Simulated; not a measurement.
Suppose Nb3WC4 takes space group P6_3/mmc (No. 194), with Nb on 2a and 4f; W on 2d; C on 4f and 4e. The guess for Nb3WC4 was proposed by analogy with related compounds.

Computed with DFT PBE, scalar-relativistic, plane waves, PAW. Cutoff 420 eV, Γ-centred mesh, Gaussian smearing, no spin polarisation.

The zero of energy is the elements' standard structures at the same level; no fitted shifts are applied.

Question: Which cell and coordinates does it relax to?

Answer:

Space group P6_3/mmc (No. 194). a = 3.119 Å, b = 3.119 Å, c = 20.969 Å, α = 90.00°, β = 90.00°, γ = 120.00°
| atom | site | symmetry | x | y | z |
| --- | --- | --- | --- | --- | --- |
| Nb | 2a | -3m. | 0.0000 | 0.0000 | 0.5000 |
| Nb | 4f | 3m. | 0.3333 | 0.6667 | 0.3766 |
| W | 2d | -6m2 | 0.6667 | 0.3333 | 0.2500 |
| C | 4f | 3m. | 0.3333 | 0.6667 | 0.5633 |
| C | 4e | 3m. | 0.0000 | 0.0000 | 0.3107 |

Nb on a site of symmetry -3m is surrounded by 6 C at 2.24 Å; around Nb on a site of symmetry 3m lie 6 C at 2.20–2.27 Å, 9 Nb at 3.12–3.15 Å and 3 W at 3.21 Å; W has 6 C at 2.21 Å, 6 W at 3.12 Å and 6 Nb at 3.21 Å; C on its first site has 6 Nb at 2.20–2.24 Å; 1 more site not described. Another local minimum with the same sites may exist.

Question: And its energy and gap?

Answer: The formation energy is −0.37 eV/atom and the gap on the 12×12×2 mesh of the 16-atom cell is 0 eV (a metal). Whether it is stable depends on the other phases of the system, which aren't compared here.

The last run used Gaussian smearing of 0.10 eV. Spin–orbit coupling, which can matter for W, is left out. The reference form of C is held partly by dispersion forces, which this level lacks. Symmetry constrained the relaxation, so the result can be a saddle point.

Wall-clock times with 16 atoms in the input, where recorded: PBE single point, 22 s; PBE cell relaxation (2 runs), 39 s to 2.2 min each. They ran on one thread of Arm Neoverse V2. Launch command: `dft run input.yaml --threads 1 --pin off --max-ram 2560MiB --backend cpu --events-out ev --progress --plain --runs-dir out`. Each time covers all that its run computed. The hosts were shared, and the program was a development build.
